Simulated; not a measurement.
One element of this relaxed crystal is hidden as X:

```
cell (Å)
  1.875 1.082 4.480
  -1.875 1.082 4.480
  0.000 -2.165 4.480
  X 0.5000 0.5000 0.5000
  Hg 0.0000 0.0000 0.0000
```

All-electron LAPW under PBE, scalar-relativistic and without spin polarisation, finds it within 0.01 GPa of zero pressure, with a formation energy of -0.01 eV/atom from the elements, no gap. The structure needn't be the ground state.

Question: Which element is X?

Answer: In, which makes the crystal InHg. Other candidates weren't computed, and some may come near.

Time and hardware: of two timed runs behind this (inputs of 2 atoms), the shorter took 8.4 s of wall time and the longer 50 s, on 2 threads of Arm Neoverse V2. The hosts were shared, and the program was a development build.
